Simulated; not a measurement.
The elements of this relaxed trial crystal are hidden behind letters.

```
lattice vectors (Å)
  -2.7219    2.7219    1.3285
   2.7219   -2.7219    1.3285
   2.7219    2.7219   -1.3285
fractional positions
X 0.2500 0.7500 0.5000
Z 0.0000 0.0000 0.0000
```

Level of theory: DFT PBE, scalar-relativistic, plane waves, PAW. Plane waves to 420 eV, a 24×24×24 mesh through Γ for the 2-atom cell and 0.10 eV Gaussian smearing; no spin polarisation.

```
Space group                                 : I-4m2 (No. 119)
Conventional cell                           : a = 5.444 Å, c = 2.657 Å
Volume per atom                             : 19.68 Å³
Density                                     : 2.32 g/cm³
Energy over the elements                    : −0.56 eV/atom
Gap on the 24×24×24 mesh of the 2-atom cell : 0 eV (a metal)
```

Energies are uncorrected and count from the elements' standard states at the same level.

Problem. X is an s-block element of period 3 and Z is a p-block element of period 3. Which elements are they?

Solution. X = Na, Z = S, so the formula is NaS. Density times volume gives a mean mass of 2.32 × 19.68/1.6605 = 27.5 u per atom, and this set has 27.5 u. Among the elements that the hints allow, noble gases aside, only these give it. Around Na lie 2 Na at 2.66 Å, 4 S at 2.80 Å and 4 S at 3.37 Å; around S lie 2 S at 2.66 Å, 4 Na at 2.80 Å and 4 Na at 3.37 Å.

An odd number of electrons in the primitive cell allows no gap without spin; a larger cell or a magnetic state could open one. The cell is a metal run without spin; a magnetic state may lie lower. A structure relaxed within its symmetry needn't be a true minimum.

Wall time of the runs with 2 atoms in the input, where recorded: PBE single point, 1.4 s; PBE cell relaxation (2 runs), 10 s to 3.7 min each. They ran on one thread of Arm Neoverse V2. Launch command: `dft run input.yaml --threads 1 --pin off --max-ram 2048MiB --backend cpu --events-out ev --progress --plain --runs-dir out`. This isn't a like-for-like benchmark. The hosts were shared, so the times are rough. The program was a development build.
